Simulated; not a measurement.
Input deck for the program, then the block of the output on the nuclei.

The cell is a COD entry, relaxed with PBE at fixed cell and then changed (z compressed by 3 %, ions relaxed).

```yaml
crystal:
  lattice:
    - [0.0, 3.029, 2.93813]
    - [3.029, 0.0, 2.93813]
    - [3.029, 3.029, 0.0]
  atoms:
    - { symbol: In, position: [0.0, 0.0, 0.0] }
    - { symbol: As, position: [0.25, 0.25, 0.25] }
kpoints:
  mp_grid: { grid: [13, 13, 13] }
scf:
  occupations: { method: fermi_dirac, width: 0.05 }
hamiltonian:
  xc: pbe
  pseudopotentials: { kind: paw }
output:
  forces: true
  stress: true
  populations: true
  efg:
    quadrupole_moments_barn: { In: 0.772, As: 0.311 }
    contact_densities: true
relax:
  f_tol: 0.02
  max_steps: 60
```

```sh
dft run input.yaml --threads 1 --pin off --max-ram 3072MiB --backend cpu --events-out ev --progress --plain --runs-dir out
```

The run relaxes the ions first, and the block belongs to the relaxed positions.

Of the output, the block on the nuclei alone is shown; the set-up, the SCF iterations, energies, forces and stress are cut.

```
--- PAW observables at the nuclei: V_zz in 10²¹ V/m², potentials from the cell's mean, atoms counted from 1 ---
  atom   1  In V_zz =    +1.158580   η = 0.0000   by run symmetry: allowed   C_q = +21.6271 MHz
            electrostatic potential = -7937.214168 V   contact ρ = 1133011.559760 e/Å³
  atom   2  As V_zz =    -0.727456   η = 0.0000   by run symmetry: allowed   C_q = -5.4704 MHz
            electrostatic potential = -4515.374331 V   contact ρ = 235495.438408 e/Å³
```

The relaxation (1 step) took 16 s of wall time (15 s of CPU time) and 0.58 GiB at its peak, on 1 thread of Intel Xeon Platinum 8488C (Sapphire Rapids) (x86_64; 16 cores open to the job, memory cap 3.0 GiB, no GPU), a shared host with a load of 0.2 a core.

Without spin–orbit coupling (the program notes it for In) the gradients can shift by some per cent, and by up to a factor of two, as the program warns. With a gap of 0.13 eV under a smearing of 0.05 eV the band edges are partly filled, so small gradients can hang on the smearing and the k-mesh. At this changed cell the PBE pressure is 6 GPa.
